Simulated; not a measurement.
## Levels of theory for Ba2CaTeO6 (elpasolite)

All numbers come from a PAW code. No magnetic order. The prototype was imposed, so other structures may be more stable.

The cell is Ba2CaTeO6 built on the elpasolite prototype; cell and atoms were relaxed with r2SCAN. Space group Fm-3m (No. 225), cubic; conventional cell a = 8.409 Å, 14.87 Å³ an atom. Ba is surrounded by 12 O at 2.98 Å; Ca is surrounded by 6 O at 2.27 Å; Te is surrounded by 6 O at 1.93 Å; O is surrounded by 1 Te at 1.93 Å and 1 Ca at 2.27 Å and 4 Ba at 2.98 Å.

```cif
data_structure
_symmetry_space_group_name_H-M 'P 1'
_symmetry_Int_Tables_number 1
_cell_length_a 5.9463
_cell_length_b 5.9463
_cell_length_c 5.9463
_cell_angle_alpha 60.000
_cell_angle_beta 60.000
_cell_angle_gamma 60.000
_cell_volume 148.67
loop_
_atom_site_label
_atom_site_type_symbol
_atom_site_fract_x
_atom_site_fract_y
_atom_site_fract_z
_atom_site_occupancy
Ba1 Ba 0.25000 0.25000 0.25000 1
Ba2 Ba 0.75000 0.75000 0.75000 1
Ca1 Ca 0.00000 0.00000 0.00000 1
Te1 Te 0.50000 0.50000 0.50000 1
O1 O 0.27051 0.72949 0.72949 1
O2 O 0.27051 0.72949 0.27051 1
O3 O 0.72949 0.27051 0.72949 1
O4 O 0.72949 0.27051 0.27051 1
O5 O 0.72949 0.72949 0.27051 1
O6 O 0.27051 0.27051 0.72949 1
```

Relaxed lattice by functional, symmetry kept:
```tsv
functional	k mesh	a (Å)	volume (Å³/atom)
PBE	6×6×6	8.488	15.29
r2SCAN	6×6×6	8.409	14.87
PBEsol	6×6×6	8.369	14.65
LDA	6×6×6	8.280	14.19
```

Gaps on the r2SCAN cell, each the least over its mesh and the special points:
```tsv
level	k mesh	gap (eV)	kind	edges	least direct gap (eV)
LDA	6×6×6	3.31	direct	Γ	3.31
PBE	6×6×6	3.50	direct	Γ	3.50
PBE+SOC	6×6×6	3.50	direct	Γ	3.50
r2SCAN	6×6×6	4.17	direct	Γ	4.17
r2SCANh	4×4×4	5.07	direct	Γ	5.07
HSE06	4×4×4	5.22	direct	Γ	5.22
DDH-PBE0	4×4×4	6.00	direct	Γ	6.00
PBE0	4×4×4	5.97	direct	Γ	5.97
```
PBE: smearing of 0.02 eV; the others have fixed occupations.
Wave cutoffs: 420 eV, 500 eV (r2SCAN, r2SCANh).

HSE06 gives a direct gap of 5.22 eV at Γ. Spin-orbit coupling changes the PBE gap by 0.00 eV, to 3.50 eV; at Γ the threefold valence level splits into a fourfold and a twofold level 0.018 eV apart, the fourfold one on top.

r2SCAN covers 39 % of the step from PBE to HSE06, while HSE06 needs about 17 times r2SCAN's cost (on a coarser mesh). Spin-orbit coupling moves the least or the direct gap by up to 0.01 eV, so it can be left out where a tenth of an eV counts. All these functionals give a gap of the same kind, direct.

r2SCAN (ground state on 4×4×4): ε∞: 3.68 in all directions. Born charges, averaged over directions: Ba +2.72, Ca +2.79, Te +4.85, O -2.18 e. PBE (ground state on 4×4×4): The electronic dielectric tensor ε∞ is 3.95 in all directions. Born charges, averaged over directions: Ba +2.76, Ca +2.84, Te +4.84, O -2.20 e.

On the PBEsol cell (a = 8.369 Å), with PBEsol: One optical level at Γ is imaginary (55i cm⁻¹, printed negative): the cell isn't a minimum and would distort. The clamped-ion dielectric constant comes out as 4.04 in all directions. Born charges, averaged over directions: Ba +2.76, Ca +2.85, Te +4.84, O -2.20 e.

Only the levels marked +SOC include spin-orbit coupling.

The meshes of the hybrids are coarse, so their gaps aren't converged to the digits shown.

Timing: 15 timed runs behind this took 2.5 s to 1.9 min of wall time each (median 23 s), on 4 threads of Arm Neoverse V2. Among them: LDA single point, 2.5 s; r2SCAN single point, 4.9 s; PBEsol relaxation, 12 s; r2SCAN relaxation, 15 s; HSE06 single point, 84 s; r2SCANh single point, 1.9 min. Launch command: `dft run input.yaml --threads 4 --pin off --max-ram 7372MiB --backend cpu --events-out ev --progress --plain --runs-dir out`. This isn't a like-for-like benchmark. The hosts were shared with other jobs. The program was a development build.
